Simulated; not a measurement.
# CuYS2: a single-point run

Aim: a sound single-point run of CuYS2. The structure is shown as the input types it. The cell is built on a prototype (ordering on rocksalt) and needn't be the phase found in nature.

Method: density functional or hybrid calculation with the settings of its input, plane waves (as first typed).

### Step 1. The structure to begin with

The structure is tetragonal, space group P4/mmm (No. 123). Conventional cell: a = 3.830 Å, b = 3.830 Å, c = 5.310 Å, α = 90.00°, β = 90.00°, γ = 90.00°. Cu (site symmetry 4/mmm) is surrounded by 6 S at 2.65 to 2.71 Å. Around S (site symmetry 4/mmm) lie 2 Cu at 2.65 Å and 4 Y at 2.71 Å. Y (site symmetry 4/mmm) has 6 S at 2.65 to 2.71 Å as nearest neighbours. Around S (site symmetry 4/mmm) lie 2 Y at 2.65 Å and 4 Cu at 2.71 Å.

Structure file:

```cif
data_structure
_symmetry_space_group_name_H-M 'P4/mmm'
_symmetry_Int_Tables_number 123
_cell_length_a 3.8300
_cell_length_b 3.8300
_cell_length_c 5.3098
_cell_angle_alpha 90.000
_cell_angle_beta 90.000
_cell_angle_gamma 90.000
_cell_volume 77.89
loop_
_atom_site_label
_atom_site_type_symbol
_atom_site_symmetry_multiplicity
_atom_site_Wyckoff_symbol
_atom_site_fract_x
_atom_site_fract_y
_atom_site_fract_z
_atom_site_occupancy
Cu1 Cu 1 a 0.00000 0.00000 0.00000 1
S1 S 1 b 0.00000 0.00000 0.50000 1
Y1 Y 1 d 0.50000 0.50000 0.50000 1
S2 S 1 c 0.50000 0.50000 0.00000 1
```

### Step 2. Input and run

The input, input.yaml:

```yaml
crystal:
  lattice:
    - [3.8299880174, 0.0, 0.0]
    - [0.0, 3.8299880174, 0.0]
    - [0.0, 0.0, 5.3097730361]
  atoms:
    - { symbol: Cu, position: [0.0, 0.0, 0.0] }
    - { symbol: S, position: [0.0, 0.0, 0.5] }
    - { symbol: "Y", position: [0.5, 0.5, 0.5] }
    - { symbol: S, position: [0.5, 0.5, 0.0] }
kpoints:
  mp_grid: { grid: [4, 4, 4] }
hamiltonian:
  xc: pbe
scf:
  occupations: { method: fermi_dirac, width: 0.02 }
  n_extra_bands: 5
  max_iter: 86
output:
  forces: true
  stress: true
  eigenvalues: true
basis:
  ecutwfc: 40
```

Run with:

```
dft run input.yaml --threads 4 --pin off --max-ram 3686MiB --backend cpu --events-out ev --progress --plain --runs-dir out
```

Q: Will this input give a usable result? If not, why, and what should change?

This run ends as converged, with warnings (cutoff below recommended). It gives a pressure of -2636 GPa, which is large.

The suspect setting: basis.ecutwfc is 40. With so few plane waves the basis is incomplete by a wide margin. The potentials' recommended cutoff is 420 eV.

The test: delete basis.ecutwfc (the default then holds).

Of two timed runs behind this (inputs of 4 atoms), the shorter took 0.59 s of wall time and the longer 1.8 s, on 4 threads of Arm Neoverse N1. Of these: PBE single point, 1.8 s. The hosts were shared with other jobs. The program was a development build.
